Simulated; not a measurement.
# TiS₂ (CdI2 type): gap against strain (xy shear, engineering strain (angle))

TiS₂ built on the CdI2 prototype, relaxed with r2SCAN+rVV10, then strained (xy shear, engineering strain (angle); angles, axes as in the cell below) with the atoms relaxed again within the symmetry that is left. The symmetry is P-3m1 (No. 164, trigonal); conventional cell a = 3.411 Å, c = 5.739 Å, 19.27 Å³ an atom. Ti is surrounded by 6 S at 2.42 Å; S is surrounded by 3 Ti at 2.42 Å. Spin-unpolarised throughout; all numbers are computed.

```yaml
crystal:
  lattice:
    - [3.41060, 0.00000, 0.00000]
    - [-1.70530, 2.95367, 0.00000]
    - [0.00000, 0.00000, 5.73872]
  atoms:
    - { symbol: Ti, position: [0.00000, 0.00000, 0.00000] }
    - { symbol: S, position: [0.33333, 0.66667, 0.24491] }
    - { symbol: S, position: [0.66667, 0.33333, 0.75509] }
```

Gaps are the least over each mesh (HSE06 6×6×4 when unstrained) and the special points, which keep their unstrained names.

```csv
strain (%),"gap, HSE06 (eV)","edges, HSE06"
-4.95,0.336,Γ → L
0.0,0.614,Γ → L
+0.38,0.594,Γ → L
+1.5,0.533,Γ → L
```

The meshes of the hybrids are coarse, so their gaps aren't converged to the digits shown.

Timing: 4 timed runs behind this (HSE06 single point; inputs of 3 atoms) needed 64 s to 6.6 min of wall time each, on 2 to 4 threads of Arm Neoverse V1 (where recorded). Some hosts were shared with other jobs. The program was a development build.
